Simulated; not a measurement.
Theory: DFT PBE, scalar-relativistic, plane waves, PAW. Cutoff 420 eV, Γ-centred meshes of about 0.25 Å⁻¹ or finer for metals and 0.3 Å⁻¹ for insulators (2π included), Gaussian smearing. No spin polarisation.

These are static total energies at zero pressure.

Compare these two cells of B3Ru5, each relaxed at this level.

1.

```
B Ru
1.0
     2.80931    0.00000    0.00000
    -1.40465    2.43293    0.00000
     0.00000    0.00000   13.10668
B Ru
3 5
Cartesian
  0.0000 0.0000 6.5533
  0.0000 0.0000 1.4671
  0.0000 0.0000 11.6395
  1.4047 0.8110 5.1164
  1.4047 0.8110 7.9902
  0.0000 1.6220 0.0000
  0.0000 1.6220 10.2308
  0.0000 1.6220 2.8759
```

2.

```
B Ru
1.0
     2.83022    0.00000    0.00000
    -1.41511    2.45104    0.00000
     0.00000    0.00000   12.82827
B Ru
3 5
Direct
  0.00000 0.00000 0.72645
  0.00000 0.00000 0.50000
  0.00000 0.00000 0.27355
  0.66667 0.33333 0.83419
  0.66667 0.33333 0.38814
  0.66667 0.33333 0.61186
  0.66667 0.33333 0.16581
  0.00000 0.00000 0.00000
```

Question: Which is lower in energy, and by how much?

Answer: Cell 2 is lower, by 91 meV/atom. Cell 1 has space group P-6m2 (No. 187), 11.2 Å³/atom and no gap on its mesh; cell 2 has space group P-6m2 (No. 187), 11.1 Å³/atom and no gap. Counting B atoms around Ru (those within 1.25 times the shortest such distance or 1.15 times the sum of covalent radii; the shortest distance is added where it is long for a bond; a slash parts the counts of unlike sites), cell 1 has Ru 3/6 and cell 2 has Ru 2 from 3.5 Å/3/6. In cell 1, B on a site of symmetry -6m2 has 6 Ru at 2.17 Å; B on a site of symmetry 3m has 6 Ru at 2.15–2.19 Å; Ru on a site of symmetry 3m is surrounded by 3 B at 2.17 Å; 2 more sites not described. In cell 2, around B on a site of symmetry 3m lie 6 Ru at 2.14–2.20 Å; around B on a site of symmetry -6m2 lie 6 Ru at 2.17 Å; Ru on a site of symmetry 3m is surrounded by 3 B at 2.14 Å and 9 Ru at 2.68–2.83 Å; 2 more sites not described. Both come from trial cells of a structure search.

Trial moments fell under 0.15 μB along the way in P-6m2; another start might hold them. With atoms moved at random, cell 2 came back. Cell 1 had no clear such test and can be a saddle point.

Wall times, where recorded: PBE single point (2 runs, 8 atoms), 25 to 26 s each on one thread; PBE cell relaxation (2 runs, 8 atoms), 1.9 to 2.2 min each on one thread; PBE phonon run, 29 min on 3 threads. They ran on Intel Xeon at 2.7 GHz. Launch command of the longest: `dft run input.yaml --threads 3 --pin off --max-ram 7680MiB --backend cpu --events-out ev --progress --plain --runs-dir out`. Each time covers all that its run computed. The hosts were shared with other jobs. The program was a development build.
